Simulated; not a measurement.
All numbers below come from DFT PBE, scalar-relativistic, plane waves, PAW. Cutoff 420 eV, Γ-centred meshes of about 0.25 Å⁻¹ or finer for metals and 0.3 Å⁻¹ for insulators (2π included), Gaussian smearing. No spin polarisation.

All energies are static (0 K, no zero-point motion).

Two forms of Cd4P were relaxed alike.

A.

```yaml
crystal:
  lattice:
    - [-2.73489, 2.73489, 4.19924]
    - [2.73489, -2.73489, 4.19924]
    - [2.73489, 2.73489, -4.19924]
  atoms:
    - { symbol: Cd, position: [0.68387, 0.68387, 0.00000] }
    - { symbol: Cd, position: [0.50000, 0.00000, 0.50000] }
    - { symbol: Cd, position: [0.00000, 0.50000, 0.50000] }
    - { symbol: Cd, position: [0.31613, 0.31613, 0.00000] }
    - { symbol: P, position: [0.00000, 0.00000, 0.00000] }
```

B.

```yaml
crystal:
  lattice:
    - [0.00000, 5.00952, 5.00952]
    - [5.00952, 0.00000, 5.00952]
    - [5.00952, 5.00952, 0.00000]
  atoms:
    - { symbol: Cd, position: [0.89554, 0.89554, 0.89554] }
    - { symbol: Cd, position: [0.89554, 0.89554, 0.31338] }
    - { symbol: Cd, position: [0.89554, 0.31338, 0.89554] }
    - { symbol: Cd, position: [0.31338, 0.89554, 0.89554] }
    - { symbol: Cd, position: [0.35446, 0.35446, 0.93662] }
    - { symbol: Cd, position: [0.35446, 0.35446, 0.35446] }
    - { symbol: Cd, position: [0.35446, 0.93662, 0.35446] }
    - { symbol: Cd, position: [0.93662, 0.35446, 0.35446] }
    - { symbol: P, position: [0.50000, 0.50000, 0.50000] }
    - { symbol: P, position: [0.75000, 0.75000, 0.75000] }
```

**Question.** Which is lower in energy, and by how much?

**Answer.** B is lower, by 63 meV/atom. A has space group I4/mmm (No. 139), 25.1 Å³/atom and no gap on its mesh; B has space group Fd-3m (No. 227), 25.1 Å³/atom and no gap. Counting Cd atoms around P (those within 1.25 times the shortest such distance or 1.15 times the sum of covalent radii), A has P 6 and B has P 4. Even the lower one lies +0.12 eV/atom against the reference forms of the elements (uncorrected), so neither is stable at this level. Both come from trial cells of a structure search, whose lowest cell (P-1, 23.1 Å³/atom) lies 71 meV/atom below the lower of the two.

Cells relaxed within their symmetry can be saddle points. Some structure types and database cells were kept out of the candidates from the start, so a known form may be missing.

Cost: 3 of the runs behind this (PBE cell relaxation; inputs of 5 to 10 atoms) took 76 s to 12 min of wall time each, on one thread of Intel Xeon Platinum 8375C (Ice Lake). Launch command: `dft run input.yaml --threads 1 --pin off --max-ram 2560MiB --backend cpu --events-out ev --progress --plain --runs-dir out`. The hosts were shared, so the times are rough. The program was a development build.
